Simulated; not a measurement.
Be2CdSe3 (Cmc2_1) at 2 levels of theory

One geometry, relaxed with PBE; plane waves with PAW potentials, scalar-relativistic. No spin polarisation. Gaps are the least over mesh and band path; pressure is positive in compression.

```xyz
12
Lattice="5.8219 -3.3670 0.0000 5.8219 3.3670 0.0000 0.0000 0.0000 6.3245" Properties=species:S:1:pos:R:3 pbc="T T T"
Be    3.8115   -1.0683    3.1180
Be    3.8115    1.0683    6.2803
Be    7.8324    1.0683    6.2803
Be    7.8324   -1.0683    3.1180
Cd    5.8219   -2.1761    6.3015
Cd    5.8219    2.1761    3.1393
Se    8.0384   -0.9842    0.8554
Se    3.6054   -0.9842    0.8554
Se    5.8219    1.9328    0.4877
Se    3.6054    0.9842    4.0176
Se    8.0384    0.9842    4.0176
Se    5.8219   -1.9328    3.6499
```

```tsv
level	cutoff (eV)	k mesh	gap (eV)	pressure (GPa)
PBE	420	6×6×4	2.35	0.0
```

Task: What comes out on the same cell with r2SCAN?

Result:
| level | cutoff (eV) | k mesh | gap (eV) | pressure (GPa) |
| --- | --- | --- | --- | --- |
| r2SCAN | 500 | 6×6×4 | 2.87 | -1.0 |

The structure comes from a proposed guess; another structure or a mixture of phases may lie lower.

Wall time of the runs with 12 atoms in the input, where recorded: PBE cell relaxation (2 runs), 72 s to 8.3 min each; PBE single point, 12 min; r2SCAN single point, 19 min. They ran on one thread of Arm Neoverse V1. This isn't a like-for-like benchmark. The hosts were shared, and the program was a development build.
